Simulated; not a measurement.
2 distorted cells of OF2, built from the CdI2 structure. PBE, all-electron LAPW, scalar relativity, no spin–orbit coupling, point nucleus. Occupations are Fermi–Dirac at 0.15 eV on a coarse k-mesh, 3×3×2 (shift 0.0, 0.0, 0.5 mesh steps); the results hold for that mesh. In metals such a mesh can move stress, forces and moments by their own size. Spin-restricted. Holes or spare electrons on the non-metal atoms can carry spin, which this run forbids.

(1) Rank the cells by free energy an atom on this mesh, lowest first.
A.
10.78 Å³ an atom
```yaml
crystal:
  lattice:
    - [2.92325, 0.02472, -0.05927]
    - [-1.44021, 2.49896, 0.04074]
    - [-0.09679, 0.02094, 4.40702]
  atoms:
    - { symbol: O, position: [0.20430, 0.72857, 0.69508] }
    - { symbol: F, position: [0.38199, 0.51142, 0.87248] }
    - { symbol: F, position: [0.90030, 0.13674, 0.43221] }
```
B.
8.55 Å³ an atom
```yaml
crystal:
  lattice:
    - [2.59964, -0.03370, -0.00564]
    - [-1.32900, 2.32579, 0.06222]
    - [-0.00921, 0.11201, 4.27603]
  atoms:
    - { symbol: O, position: [0.63751, 0.09337, 0.69948] }
    - { symbol: F, position: [0.06063, 0.85091, 0.96012] }
    - { symbol: F, position: [0.31078, 0.42396, 0.40970] }
```

## Answers

(1) A (lowest), B (+0.37 eV an atom).
